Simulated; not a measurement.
## DySb2S3 polymorphs, one row open

Method: DFT PBE, scalar-relativistic, plane waves, PAW, and for the lanthanide a 4f-in-core norm-conserving potential. Settings: cutoff 630 eV, Γ-centred meshes spaced at most about 0.3 Å⁻¹, and about 0.25 Å⁻¹ or finer for metals (2π included), Gaussian smearing. No spin polarisation.

Temperature and zero-point effects are left out. Rows are sorted by volume; energies count from the lowest form computed. Coordination counts S or Sb atoms around Dy (for each partner element, those within 1.25 times its shortest distance or 1.15 times the sum of covalent radii, where it is the nearest in units of that sum or under 1.3; a plus sign parts groups by distance over the sum of covalent radii).

```tsv
row	form	source	atoms	coordination	V (Å³/atom)	gap on mesh (eV)	ΔE (meV/atom)
1	Cmmm	invented	6	Dy 4+8	22.9	0	0
2	R32	invented	6	Dy 6+8	23.1	0	66
3	P-3m1	invented	6	Dy 6	24.2	0	29
4	Immm	invented	6	Dy 4+8	25.7	0	114
5	R-3m	invented	6	Dy 8	26.5	0	71
6	Cmmm	invented	6	Dy 6+8	27.8	0	?
```

The cell of row 6:

```
CELL_PARAMETERS angstrom
3.46478 -4.33170 0.00000
3.46478 4.33170 0.00000
0.00000 0.00000 5.55672
ATOMIC_POSITIONS crystal
Dy 0.50000 0.50000 0.00000
Sb 0.00000 0.50000 0.50000
Sb 0.50000 0.00000 0.50000
S 0.50000 0.50000 0.50000
S 0.50000 0.00000 0.00000
S 0.00000 0.50000 0.00000
```

Q: Estimate the missing energy, and say where the row ranks.

A: 32 meV/atom, which puts it level, within the accuracy, with row 3 and below row 2. Counting S or Sb atoms around Dy, row 6 has Dy 6+8 and the lowest form (row 1) has Dy 4+8.

An observed structure of this formula, if there is one, may be missing.

The k mesh leaves some 4 meV/atom of noise in the energy of each metallic cell. No dispersion correction is applied, so the spacing and binding between layers, chains or molecules are poorly described (P-3m1), and this can change margins and order among such cells. These runs have no spin–orbit coupling, which can matter for Sb. In Cmmm at 22.9 Å³/atom, P-3m1, Cmmm at 27.8 Å³/atom, R32, R-3m and others an odd number of valence electrons (the lanthanide is held trivalent, its 4f shell in the core) allows no gap without spin; another valence of the lanthanide, a larger cell or a magnetic state could open one. Cells relaxed within their symmetry can be saddle points. Some types were kept out of the candidates beforehand, so the set may lack a known form.

The lanthanide is trivalent by construction, without f bands, f moments or other valences.
